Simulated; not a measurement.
CSO, DFT, r2SCAN, all-electron LAPW, scalar-relativistic, on 1 thread of Intel(R) Xeon(R) Platinum 8488C (Sapphire Rapids) (shared host).

Command: `dft run input.yaml --threads 1 --pin off --max-ram 3072MiB --backend cpu --events-out ev --progress --plain --runs-dir out`

```yaml
crystal:
  lattice:
    - [3.1382704837, 1.8118813086, 1.9800014711]
    - [-3.1382704837, 1.8118813086, 1.9800014711]
    - [0.0, -3.6237626171, 1.980001471]
  atoms:
    - { symbol: C, position: [0.7990956399, 0.7990956399, 0.7990956399] }
    - { symbol: S, position: [0.5368585841, 0.5368585841, 0.5368585841] }
    - { symbol: O, position: [0.994245776, 0.994245776, 0.994245776] }
kpoints:
  mp_grid: { grid: [6, 6, 6] }
  band_path:
    path:
      - [0.0, 0.0, 0.0]
      - [0.5, 0.0, 0.0]
      - [0.5, -0.5, 0.5]
      - [0.3656974654, -0.6343025346, 0.3656974654]
      - [0.3656974654, 0.3656974654, 0.3656974654]
      - [0.0, 0.0, 0.0]
      - [0.5, -0.5, 0.0]
    npoints: 14
scf:
  occupations: { method: fermi_dirac, width: 0.02 }
hamiltonian:
  xc: r2scan
  pseudopotentials: { kind: all_electron, lapw: { basis_error: 0.0005 } }
output:
  forces: true
  stress: true
  eigenvalues: true
  populations: true
  dos: { projected: true, de: 0.2, e_range: [-14, 8] }
```

Problem. How large is the problem that the program sets up?

Solution. 32 irreducible k-points, 4545 plane waves at Γ, 18 bands.

Problem. About how long does it take, and how much memory?

Solution. 2.4 min of wall time for 9 SCF iterations, with a peak of 2.1 GiB. Times on shared machines scatter by tens of per cent.
